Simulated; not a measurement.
# Pressure against volume in Sc₃B₂N

It was reached by relaxing an invented guess, and it needn't be the stable form of this composition.

The calculation used DFT PBE, scalar-relativistic, plane waves, PAW. Plane waves to 420 eV, a 12×12×4 mesh through Γ for the 6-atom cell and 0.10 eV Gaussian smearing; no spin polarisation.

```cif
data_structure
_symmetry_space_group_name_H-M 'P 1'
_symmetry_Int_Tables_number 1
_cell_length_a 3.1811
_cell_length_b 3.1811
_cell_length_c 8.9779
_cell_angle_alpha 90.000
_cell_angle_beta 90.000
_cell_angle_gamma 120.000
_cell_volume 78.68
loop_
_atom_site_label
_atom_site_type_symbol
_atom_site_fract_x
_atom_site_fract_y
_atom_site_fract_z
_atom_site_occupancy
Sc1 Sc 0.33333 0.66667 0.38807 1
Sc2 Sc 0.66667 0.33333 0.66715 1
Sc3 Sc 0.33333 0.66667 0.00158 1
B1 B 0.66667 0.33333 0.19020 1
B2 B 0.00000 0.00000 0.18635 1
N1 N 0.00000 0.00000 0.53866 1
```

The cell was set to several volumes, with shape and atoms relaxed at each where symmetry leaves them free. Pressure is positive in compression, and energies count from the lowest row. No row has a gap on its mesh.

| row | V (Å³/atom) | P (GPa) | ΔE (meV/atom) |
| --- | --- | --- | --- |
| 1 | 11.540 | 20.50 | 90.0 |
| 2 | 11.933 | 14.11 | 47.8 |
| 3 | 12.326 | ? | ? |
| 4 | 12.720 | 3.97 | 4.7 |
| 5 | 13.113 | 0.00 | 0.0 |
| 6 | 13.507 | -3.32 | 4.3 |
| 7 | 13.900 | -6.03 | 16.0 |
| 8 | 14.425 | -8.77 | 40.6 |

Question: Find B = −V·ΔP/ΔV from rows 4 and 6 and from rows 1 and 2, and from the two its slope B′ and its value B0 at zero pressure.

Answer: Rows 4 and 6 give −(12.720 + 13.507)/2 × (-3.32 − (3.97))/(13.507 − 12.720) = 121.5 GPa at a mean pressure of 0.33 GPa. Rows 1 and 2 give −(11.540 + 11.933)/2 × (14.11 − (20.50))/(11.933 − 11.540) = 190.8 GPa at a mean pressure of 17.30 GPa. So B′ = (190.8 − 121.5)/(17.30 − (0.33)) = 4.08 and B0 = 121.5 − 4.08 × (0.33) = 120.2 GPa. A third-order Birch–Murnaghan fit to all the energies gives B0 = 119.2 GPa and B′ = 4.8.

Question: Estimate the pressure and energy of row 3.

Answer: From row 5, V0 = 13.113 × (1 + (0.00)/120.2) = 13.113 Å³/atom. Murnaghan's form P = (B0/B′)·[(V0/V)^B′ − 1] gives (120.2/4.08) × [(13.113/12.326)^4.08 − 1] = 8.46 GPa; the computed pressure is 8.64 GPa, so the estimate is off by -0.18 GPa. The work of compression from row 4, with the mean of the two pressures, gives ΔE = 4.7 + (8.46 + 3.97)/2 × (12.720 − 12.326)/160.2 × 1000 = 20.0 meV/atom (1 eV/Å³ = 160.2 GPa); the computed value is 20.0 meV/atom.

All volumes keep the k mesh of the relaxed cell. A later test with randomly moved atoms came back to the same energy, though modes that don't fit the test's cell weren't probed.

Wall-clock times with 6 atoms in the input, where recorded: PBE cell relaxation (2 runs), 23 s to 2 min each; PBE fixed-volume relaxation (7 runs), 1.9 to 2.5 min each. They ran on one thread of Intel Xeon Platinum 8259CL (Skylake/Cascade Lake). Launch command: `dft run input.yaml --threads 1 --pin off --max-ram 2560MiB --backend cpu --events-out ev --progress --plain --runs-dir out`. Each time covers all that its run computed. The hosts were shared, and the program was a development build.
